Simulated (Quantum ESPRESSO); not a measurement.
ZrB, 2 atoms in the cell. Symmetry: Pmm2, No. 25, orthorhombic system. Conventional cell: a = 3.306 Å, b = 3.355 Å, c = 2.943 Å, α = 90.00°, β = 90.00°, γ = 90.00°. Around Zr (site symmetry mm2) lie 8 B at 2.60 to 2.99 Å and 2 Zr at 2.94 Å. B (site symmetry mm2) is surrounded by 8 Zr at 2.60 to 2.99 Å and 2 B at 2.94 Å. The cell was built by a generator and needn't be a form met in nature.

* Program: Quantum ESPRESSO 7.5
* Task: phonons
* Functional: PBEsol
* Potentials or basis: GBRV 1.5 PBEsol
* Cutoff: 612 eV
* Density cutoff: 4898 eV
* k mesh: 8 × 8 × 9
* Occupations: cold, width 0.2 eV
* Spin: no spin polarisation
* Mixing beta: 0.5
* Most SCF iterations: 120
* SCF threshold: 4e-10 Ry

Potentials or basis: GBRV 1.5 PBEsol.

The run is started by

```sh
$ OMP_NUM_THREADS=1 mpirun -n 4 pw.x -nk 4 -in pw.in > pw.out
$ OMP_NUM_THREADS=1 mpirun -n 4 pw.x -nk 4 -in relax.in > relax.out
$ OMP_NUM_THREADS=1 mpirun -n 4 pw.x -nk 4 -in scf2.in > scf2.out
$ OMP_NUM_THREADS=1 mpirun -n 4 ph.x -nk 4 -in ph.in > ph.out
$ OMP_NUM_THREADS=1 mpirun -n 1 dynmat.x -in dynmat.in > dynmat.out
```

Hardware: 4 MPI ranks on Arm Neoverse V2, with other jobs on the host.

Question: Estimate the wall time of this run.

Answer: Wall time 2.5 min on 4 MPI ranks on Arm Neoverse V2, on a shared host, peak memory 0.32 GiB a rank. Counts: scf iterations 129, k pools 4, bands 13, ion steps 16, k points 125, g dense 25403.
